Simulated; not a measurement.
## Two states of GdScPb

```
Pb Sc Gd
1.0
     2.25570    6.76709   -8.57553
     4.51139    0.00000    0.00000
    -2.25570    2.25570    8.57553
Pb Sc Gd
4 4 4
Cartesian
  0.0000 4.5114 2.1748
  2.2557 6.7671 -6.4008
  2.2557 2.2557 6.4008
  4.5114 4.5114 -2.1748
  0.0000 2.2557 0.0000
  0.0000 6.7671 0.0000
  2.2557 0.0000 0.0000
  2.2557 4.5114 0.0000
  0.0000 4.5114 5.5758
  2.2557 6.7671 -2.9997
  2.2557 2.2557 2.9997
  4.5114 4.5114 -5.5758
```

Single point with PBE. Cutoff 420 eV, PAW datasets, 4×4×4 Γ-centred k mesh, fermi-dirac filling (width 0.1 eV).

State A: Gd9 up, Gd10 up, Gd11 up, Gd12 up (collinear spin). State B: Gd9 up, Gd10 down, Gd11 up, Gd12 down (collinear spin).

**Question.** Compare the two self-consistent states.

**Answer.** State A is lower by 16.0 meV an atom at zero smearing; in free energy at this smearing B lies +11.8 meV an atom from A.

```tsv
state	free energy (meV/atom)	largest moment in a small sphere (μB)	net moment (μB/cell)	gap on mesh (eV)	pressure (GPa)	largest force (eV/Å)
A	0.0	7.12	30.17	metal	-1.6	0.10
B	11.8	7.04	0.00	metal	-1.4	0.18
```

Origin: a known structure type with other elements, at an estimated volume, so it need not be a known compound. Caveats: the k mesh is coarse if the cell is a metal; f shells without a U or exact exchange are poorly placed.

Of two timed runs behind this (inputs of 12 atoms), the shorter took 6.5 min of wall time and the longer 14 min, on 2 threads of Arm Neoverse V1. Launch command: `dft run input.yaml --threads 2 --pin off --max-ram 5120MiB --backend cpu --events-out ev --progress --plain --runs-dir out`. The hosts were shared with other jobs. The program was a development build.
